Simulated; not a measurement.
Li2O (antifluorite), relaxed with r2SCAN, was run in a plane-wave code under altered settings. All numbers are computed, without spin polarisation but where a row says otherwise.

```
CELL_PARAMETERS angstrom
0.00000 2.28637 2.28637
2.28637 0.00000 2.28637
2.28637 2.28637 0.00000
ATOMIC_POSITIONS crystal
O 0.00000 0.00000 0.00000
Li 0.25000 0.25000 0.25000
Li 0.75000 0.75000 0.75000
```

The base run's other keys:
```yaml
kpoints:
  mp_grid: { grid: [4, 4, 4] }
hamiltonian:
  xc: hse06
scf:
  occupations: { method: fixed }
  n_extra_bands: 4
```

It takes 11 iterations with 459 plane waves at 420 eV and 8 k points, and leaves a mean stress of -0.33 GPa. The gap over this mesh is 6.655 eV.

Outcomes, with energy and stress as changes against the base:
```csv
setting,outcome,ΔF (meV/atom),Δ mean stress (GPa),gap on the mesh (eV),iterations
"PBE hybrid, exx coeff 0.35, omega 0.5 1/Å",converged,–,-0.8,6.407,12
"PBE hybrid, exx coeff 0.2, omega 0.1 1/Å",converged,–,+0.6,6.608,10
"PBE hybrid, exx coeff 0.75, omega 0.2078 1/Å",converged,–,-6.1,10.057,18
scf.exx.ecutfock_ratio: 2,converged,+0.2,0.0,6.655,11
basis.ecutrho_ratio: 1,"converged, warned",-59,-0.1,6.828,10
basis.ecutwfc: 0,refused,–,–,–,–
```
A dash marks a value that wasn't obtained or can't be compared. Stress is positive in compression.

- PBE hybrid, exx coeff 0.35, omega 0.5 1/Å. That is 35 % exact exchange, screened with ω = 0.5 1/Å, against HSE06's 25 % screened at 0.208 1/Å. The mean stress moves by -0.8 GPa and the gap on the mesh by -0.247 eV (to 6.407). Totals of different functionals aren't comparable.
- PBE hybrid, exx coeff 0.2, omega 0.1 1/Å. That is 20 % exact exchange, screened with ω = 0.1 1/Å, against HSE06's 25 % screened at 0.208 1/Å. The mean stress moves by +0.6 GPa and the gap on the mesh by -0.046 eV (to 6.608). Totals of different functionals aren't comparable. The program warns that on this mesh the truncation of the exchange isn't bounded, so part of the change can be an error of the mesh.
- PBE hybrid, exx coeff 0.75, omega 0.2078 1/Å. That is 75 % exact exchange, screened with ω = 0.2078 1/Å, against HSE06's 25 % screened at 0.208 1/Å. The mean stress moves by -6.1 GPa and the gap on the mesh by +3.402 eV (to 10.057). Totals of different functionals aren't comparable. The program warns that on this mesh the truncation of the exchange isn't bounded, so part of the change can be an error of the mesh.
- basis.ecutrho_ratio: 1. The free energy moves by -59 meV an atom, the mean stress by -0.1 GPa and the gap on the mesh by +0.173 eV (to 6.828). A density grid this coarse aliases the density, so the change is an error. Warned: cutoff below recommended.
- basis.ecutwfc: 0. The input is refused before any iteration. Error: invalid value for `basis.ecutwfc`: must be finite and > 0; got 0 eV

Within 1 meV an atom, 0.1 GPa and 0.005 eV of the base stay: scf.exx.ecutfock_ratio: 2.

The stress of a hybrid is loosely converged in these runs.

The meshes of the hybrids are coarse, so their gaps aren't converged to the digits shown.

Cost: 6 of the runs behind this (inputs of 3 atoms) took 7.1 to 15 s of wall time each (median 12 s), on 4 threads (processor not recorded). Among them: HSE06 single point, 11 s. Launch command: `dft run input.yaml --threads 4 --pin off --max-ram 3686MiB --backend cpu --events-out ev --progress --plain --runs-dir out`. The program was a development build.
